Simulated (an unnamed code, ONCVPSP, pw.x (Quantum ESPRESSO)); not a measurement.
**Equation-of-state test of one ONCV potential (thorium (Th))**

thorium (Th), optimised norm-conserving Vanderbilt (ONCV), made with ONCVPSP 4.0.1 (PBE, scalar-relativistic). Core [Xe] 4f14 5d10, reference 6s2 6p6 6d2 7s2. Waves: 6s+7s: rc 2.40 bohr, ncon 4, nbas 8, qcut 5.1 1/bohr, 2 projectors; 6p: rc 2.30 bohr, ncon 4, nbas 7, qcut 4.8 1/bohr, 2 projectors, debl 3.3 Ha; 6d: rc 3.05 bohr, ncon 4, nbas 8, qcut 3.1 1/bohr, 2 projectors, debl 1.8 Ha; f scattering state at 0.44 Ha: rc 3.30 bohr, ncon 4, nbas 8, qcut 3.3 1/bohr, 1 projector. Local part: polynomial inside 1.70 bohr (lpopt 5, dvloc0 6 Ha). Core correction: none.

In the f channel the program set the typed energies aside and used -0.140 Ha.

Atomic tests: cutoffs needed: 9.5 Ha and 12 Ha (the cutoffs (Ha) at which the residual kinetic energy of the hardest occupied pseudo-wave falls to 1 and 0.1 mHa per electron) The cutoffs count occupied waves only; projector 1 of the f channel, the hardest unoccupied one, needs 25 Ha at the loose tolerance.; ghost test: no bound ghost flagged; GHOST(+) flagged for s at 421.2 eV; largest excitation error: -19 meV (all-electron minus pseudo) for 6s2 6p6 6d3 7s0, out of 4 test configurations.

Crystal test: fcc Th in pw.x 7.5, no spin, 11³ k-points, Fermi–Dirac smearing 0.01 Ry, cutoffs 35/140 Ry. The reference is all-electron LAPW (unnamed code) with the same functional, mesh and smearing; V0 and B0 come from Birch–Murnaghan fits to the pressures at five volumes. Errors are pseudo minus all-electron; Δ is the rms difference of the E(V) curves that follow from these fits, minima aligned, over ±6 % about the mean V0. Mesh and smearing are coarse, so the numbers serve the comparison and aren't converged zero-temperature values; the lattice is a test structure that the element need not adopt.

```json
{"V (Å³/atom)": "31.235", "P all-electron (GPa)": "1.76", "P pseudo (GPa)": "1.98"}
{"V (Å³/atom)": "32.057", "P all-electron (GPa)": "0.30", "P pseudo (GPa)": "0.55"}
{"V (Å³/atom)": "32.879", "P all-electron (GPa)": "-1.02", "P pseudo (GPa)": "-0.75"}
{"V (Å³/atom)": "33.701", "P all-electron (GPa)": "-2.21", "P pseudo (GPa)": "-1.93"}
{"V (Å³/atom)": "34.523", "P all-electron (GPa)": "-3.29", "P pseudo (GPa)": "-3.00"}
```

All-electron: a0 = 5.052 Å (V0 = 32.24 Å³/atom), B0 = 53.1 GPa.

Pseudopotential: mean pressure error (GPa): +0.26; a0 (Å): 5.060; a0 error (%): +0.16; B0 error (%): -3.0; Δ (meV/atom): 1.8.

Problem. At the middle volume, how do free energy and pressure move when the wave cutoff is lowered (ecutrho kept at four times it)?

Solution.

```csv
cutoff (Ry),shift of F (meV/atom),shift of P (GPa)
16,+1078.3,-19.84
21,+124.7,-2.81
28,+38.2,-0.52
```

The run at the middle volume (56 k-points, 8 iterations) took about 7.7 s on one core of a shared host (Intel(R) Xeon(R) 6975P-C, 192 threads, 756 GiB, load 143).
